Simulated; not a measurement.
Structure: SiGe as one 4-atom ordering (R-3m) on the diamond lattice, at its r2SCAN minimum. Space group R-3m (No. 166), trigonal; a = 3.924 Å, c = 19.201 Å in the conventional setting, 21.34 Å³ an atom. Si is surrounded by 1 Si at 2.35 Å and 3 Ge at 2.40 Å; Ge is surrounded by 3 Si at 2.40 Å and 1 Ge at 2.46 Å.

```
Si Ge
1.0
     1.96200    1.13276    6.40034
    -1.96200    1.13276    6.40034
     0.00000   -2.26552    6.40034
Si Ge
2 2
Cartesian
  0.0000 0.0000 8.4260
  0.0000 0.0000 10.7750
  0.0000 0.0000 17.9716
  0.0000 0.0000 1.2294
```

3 runs of the program on this cell differ in the functional (and in the settings that go with it). Levels are in eV from each run's valence top; v1 is the last filled band, c1 the first empty one.

Run A, mean stress +2.3 GPa (compression positive):
```tsv
point	v5	v3	v1	c1	c2	c3
Γ	-1.30	-0.04	0.00	0.92	1.65	2.54
T	-3.95	-0.83	-0.82	1.34	1.40	3.48
H₂	-6.92	-4.17	-2.32	1.54	2.14	5.11
L	-6.52	-3.57	-2.26	1.48	1.54	4.43
```

Run B, mean stress 0.0 GPa (compression positive):
```tsv
point	v5	v3	v1	c1	c2	c3
Γ	-1.46	0.00	0.00	2.20	3.17	3.88
T	-4.37	-0.91	-0.90	2.69	2.71	4.92
H₂	-7.76	-4.65	-2.55	2.80	3.41	6.72
L	-7.31	-3.94	-2.52	2.71	2.79	5.93
```

Run C, mean stress 0.0 GPa (compression positive):
```tsv
point	v5	v3	v1	c1	c2	c3
Γ	-1.38	-0.03	0.00	1.24	2.16	2.72
T	-4.07	-0.87	-0.87	1.67	1.71	3.71
H₂	-7.19	-4.34	-2.45	1.77	2.42	5.52
L	-6.77	-3.71	-2.39	1.72	1.79	4.80
```

Problem. Match the runs to PBE, r2SCAN, PBE0.

Solution. A is PBE, B is PBE0, C is r2SCAN. In order of the gap: PBE 0.41, r2SCAN 0.64, PBE0 1.61 eV.

No spin polarisation. The prototype was imposed, so other structures may be more stable.

Spin-orbit coupling is left out.

The stress of a hybrid is loosely converged in these runs.

Wall-clock times with 4 atoms in the input: PBE band structure, 6 s; r2SCAN single point, 12 s; PBE relaxation, 26 s; r2SCAN relaxation, 33 s; PBE0 single point, 4.9 min. They ran on 2 threads of Arm Neoverse V1. Launch command: `dft run input.yaml --threads 2 --pin off --max-ram 2211MiB --backend cpu --events-out ev --progress --plain --runs-dir out`. Each time covers all that its run computed. The hosts were shared, and the program was a development build.
